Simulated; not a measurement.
Below is a relaxed structure of Ga. The cell was found from a structure generator's guess, not taken from experiment.

All numbers below come from DFT PBE, scalar-relativistic, plane waves, PAW. Cutoff 420 eV, Γ-centred mesh, Gaussian smearing, no spin polarisation.

```cif
data_structure
_symmetry_space_group_name_H-M 'P 1'
_symmetry_Int_Tables_number 1
_cell_length_a 5.4683
_cell_length_b 5.4683
_cell_length_c 5.4683
_cell_angle_alpha 109.471
_cell_angle_beta 109.471
_cell_angle_gamma 109.471
_cell_volume 125.87
loop_
_atom_site_label
_atom_site_type_symbol
_atom_site_fract_x
_atom_site_fract_y
_atom_site_fract_z
_atom_site_occupancy
Ga1 Ga 0.00000 0.30579 0.30579 1
Ga2 Ga 0.30579 0.00000 0.30579 1
Ga3 Ga 0.00000 0.69421 0.69421 1
Ga4 Ga 0.69421 0.00000 0.69421 1
Ga5 Ga 0.30579 0.30579 0.00000 1
Ga6 Ga 0.69421 0.69421 0.00000 1
```

Energies count from the standard state of Ga at the same level.

Question: Find its symmetry and describe it.

Answer: Im-3m (No. 229). Conventional cell: a = 6.314 Å. Around Ga lie 1 Ga at 2.45 Å and 4 Ga at 2.73 Å.

Question: How far does it lie from the standard state of Ga?

Answer: +0.14 eV/atom. It lies above the standard state, so it could only be metastable.

Question: Is it a metal?

Answer: Yes, bands cross the Fermi level on the 8×8×8 mesh.

Question: From what recipe could a structure generator have reached it?

Answer: One such recipe: 5-connected net of one element (Im-3m, No. 229). Other recipes can lead to the same cell.

The last run used an 8×8×8 mesh for its 6-atom cell and Gaussian smearing of 0.10 eV. Symmetry constrained the relaxation, so the result can be a saddle point.

Wall-clock times with 6 atoms in the input, where recorded: PBE single point, 3 s; PBE cell relaxation (2 runs), 20 to 28 s each. They ran on one thread of Arm Neoverse V2. Launch command: `dft run input.yaml --threads 1 --pin off --max-ram 2560MiB --backend cpu --events-out ev --progress --plain --runs-dir out`. Each time covers all that its run computed. The hosts were shared with other jobs. The program was a development build.
